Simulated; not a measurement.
The elements of this relaxed trial sheet are hidden behind letters. This is a two-dimensional sheet: the third axis spans vacuum and isn't periodic.

```
lattice vectors (Å)
   3.6861    0.0000    0.0000
  -1.8430    3.1918    0.0000
   0.0000    0.0000   30.2907
fractional positions
X 0.0056 0.0113 0.2971
Z 0.3388 0.6776 0.3449
Z 0.6721 0.3443 0.2493
```

Theory: DFT PBE, scalar-relativistic, plane waves, PAW. Cutoff 420 eV, Γ-centred 12×12×1 mesh (3-atom cell), Gaussian smearing of 0.02 eV, no spin polarisation.

```
Layer group                                : p-3m1 (No. 72)
In-plane cell                              : a = 3.686 Å, b = 3.686 Å, γ = 120.0°
Area per atom                              : 3.92 Å²
Thickness between the outermost nuclei     : 2.90 Å
Formation energy                           : −1.564 eV/atom
Gap on the 12×12×1 mesh of the 3-atom cell : 1.20 eV
```

Energies are uncorrected and count from the elements' standard states at the same level.

Task: X is a d-block element of period 5 and Z is a p-block element of period 3. Which elements are they?

Result: X = Zr, Z = S, so the formula is ZrS2. Zr at height 1.45 Å has 6 S at 2.57 Å; S at height 2.90 Å has 3 Zr at 2.57 Å. Other elements may fit the hints; this set was computed.

Kohn–Sham gaps at this level usually fall short of measured ones. Symmetry constrained the relaxation, so the result can be a saddle point.

Wall-clock times with 3 atoms in the input, where recorded: PBE single point, 12 s; PBE cell relaxation (3 runs), 1.7 to 2 min each. They ran on one thread of Arm Neoverse N1. Launch command: `dft run input.yaml --threads 1 --pin off --max-ram 2560MiB --backend cpu --events-out ev --progress --plain --runs-dir out`. The times give a sense of scale, and aren't a controlled comparison. The hosts were shared, and the program was a development build.
